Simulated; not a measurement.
## How far is this Mg₂Cd₃Te₅ from the hull?

Computed with DFT PBE, scalar-relativistic, plane waves, PAW. All cells share a 420 eV cutoff and Γ-centred k meshes spaced at most about 0.3 Å⁻¹ (2π included). No spin polarisation.

Formation energies are uncorrected and refer to the elements' standard structures at the same level.

These are static total energies at zero pressure. Spin–orbit coupling, which can matter for Te, is left out. The reference form of Te is held partly by dispersion forces, which this level lacks.

The competitors are the elements and 14 reference phases of this chemical system (from databases or known types, among them CdTe, Mg15Cd, Mg2Cd, Mg3Cd, Mg5Cd, Mg5Te, Mg7Cd, MgCd), relaxed at the same level; other known phases may be missing.

The candidate was reached from: Mg and Cd ordered on zinc blende sites.

```
CELL_PARAMETERS angstrom
-2.32774 2.32774 16.38829
2.32774 -2.32774 16.38829
2.32774 2.32774 -16.38829
ATOMIC_POSITIONS crystal
Mg 0.59959 0.59959 0.00000
Mg 0.40041 0.40041 0.00000
Cd 0.19923 0.19923 0.00000
Cd 0.80077 0.80077 0.00000
Cd 0.00000 0.00000 0.00000
Te 0.25000 0.75000 0.50000
Te 0.85178 0.35178 0.50000
Te 0.44901 0.94901 0.50000
Te 0.05099 0.55099 0.50000
Te 0.64822 0.14822 0.50000
```

Question: Where does it stand against these competitors?

Answer: Too close to call. Its formation energy is -0.629 eV/atom. The lowest competing mixture at this composition is this:

```
phase       space group             source  share of atoms  ΔE_f (eV/atom)
 CdTe   F-43m (No. 216)                COD          0.6000          -0.464
 MgTe  P6_3mc (No. 186)  Materials Project          0.4000          -0.883
```

The mixture lies at -0.632 eV/atom, and the candidate lies level with it within the noise. The candidate matches no cell in the subsets of the Crystallography Open Database and the Materials Project at hand.
